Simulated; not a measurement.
Structures of CuW: which is lowest?

Plane-wave DFT with scalar-relativistic PAW potentials, cutoff 420 eV, Γ-centred meshes chosen by cell and gap, Gaussian smearing with energies taken to zero width. Every cell was relaxed (cell and atoms) in a run of its own, within the symmetry of its start. Functional: PBE.

Relaxed structures (starts from databases or built by putting these elements on another compound's sites):
A. P2_13, 8 atoms in the computed cell, a = 4.852 Å; sites (symmetry × multiplicity) Cu .3. × 4, W .3. × 4; start: built
B. P-6m2, 2 atoms in the computed cell, a = 2.709 Å, c = 4.545 Å; sites (symmetry × multiplicity) Cu -6m2 × 1, W -6m2 × 1; start: built
C. P4/mmm, 2 atoms in the computed cell, a = 2.649 Å, c = 4.009 Å; sites (symmetry × multiplicity) Cu 4/mmm × 1, W 4/mmm × 1; start: built

Task: Rank them by energy. Could pressure change the order?

Result:
| structure | group | E − E(lowest) (meV/atom) | V (Å³/atom) | gap on mesh (eV) |
| --- | --- | --- | --- | --- |
| C | P4/mmm | 0.0 | 14.07 | 0.00 |
| B | P-6m2 | 61 | 14.44 | 0.00 |
| A | P2_13 | 241 | 14.28 | 0.00 |

C is lowest, 61 meV/atom under B. The lowest is also the densest of these, so pressure wouldn't bring one of the others in at first order. Other structures may lie lower than all of these, and vibrations aren't counted.

Spin-orbit coupling is left out, which matters for the bands of heavy elements.

Timing: 3 timed runs behind this (PBE cell relaxation; inputs of 2 to 8 atoms) took 3.3 to 5.2 min of wall time each, on one thread (processor not recorded). Launch command: `dft run input.yaml --threads 1 --pin off --max-ram 2560MiB --backend cpu --events-out ev --progress --plain --runs-dir out`. The program was a development build.
